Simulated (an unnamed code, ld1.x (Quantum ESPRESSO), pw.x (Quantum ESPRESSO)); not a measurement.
**pw.x on bcc Ba: one setting changed**

Potential: norm-conserving Troullier–Martins (Kleinman–Bylander form), ld1.x (Quantum ESPRESSO) 7.5, PBE; core [Xe], reference 5d1 6s1 6p0; waves: 6p (bound, empty): rc 4.20 bohr; 5d (bound): rc 3.65 bohr; 6s (bound): rc 3.85 bohr; local part: the s channel; core correction: a·sin(br)/r model core inside 2.10 bohr.

The reference run (k-mesh 9³, cutoffs 50/200 Ry, Fermi–Dirac 0.01 Ry, mixing_beta 0.4, conv_thr 1e-9, no spin) gives 0.13 GPa at 63.608 Å³/atom, where all-electron LAPW gives 0.01 GPa. This run, with its own iteration cap, changes electron_maxstep to 2, a wrong or extreme entry chosen on purpose.

```
&control
  calculation='scf', prefix='x', pseudo_dir='./', outdir='./tmp', tstress=.true., disk_io='none'
/
&system
  ibrav=0, nat=1, ntyp=1, ecutwfc=50, ecutrho=200, nbnd=8,
  occupations='smearing', smearing='fd', degauss=0.01
/
&electrons
  conv_thr=1e-09, mixing_beta=0.4, electron_maxstep=2
/
ATOMIC_SPECIES
Ba 1.0 Ba.UPF
CELL_PARAMETERS angstrom
  -2.51468688 2.51468688 2.51468688
  2.51468688 -2.51468688 2.51468688
  2.51468688 2.51468688 -2.51468688
ATOMIC_POSITIONS crystal
Ba 0.0000 0.0000 0.0000
K_POINTS automatic
9 9 9 0 0 0
```

```bash
pw.x < Ba.scf.in > Ba.scf.out
```

**Question.** How does the run end?

**Answer.** It does not reach self-consistency within its iteration cap.

```
Message from routine setup:
     using ibrav=0 with symmetry is DISCOURAGED, use correct ibrav instead
     lattice parameter (alat)  =       8.2308  a.u.
     unit-cell volume          =     429.2481 (a.u.)^3
     number of electrons       =         2.00
     number of Kohn-Sham states=            8
     kinetic-energy cutoff     =      50.0000  Ry
     charge density cutoff     =     200.0000  Ry
     scf convergence threshold =      1.0E-09
     Exchange-correlation= PBE
     number of k points=    35  Fermi-Dirac smearing, width (Ry)=  0.0100
     iteration #  1     ecut=    50.00 Ry     beta= 0.40
     total energy              =      -8.52870258 Ry
     estimated scf accuracy    <       0.00851486 Ry
     iteration #  2     ecut=    50.00 Ry     beta= 0.40
     total energy              =      -8.52772998 Ry
     estimated scf accuracy    <       0.00279160 Ry
     convergence NOT achieved after   2 iterations: stopping
     Message from routine punch:
     Nothing written, as per user request (disk_io='none')
```

The run took about 3.8 s on one core of a shared host (Neoverse-V1, 64 threads, 495 GiB, load 49).
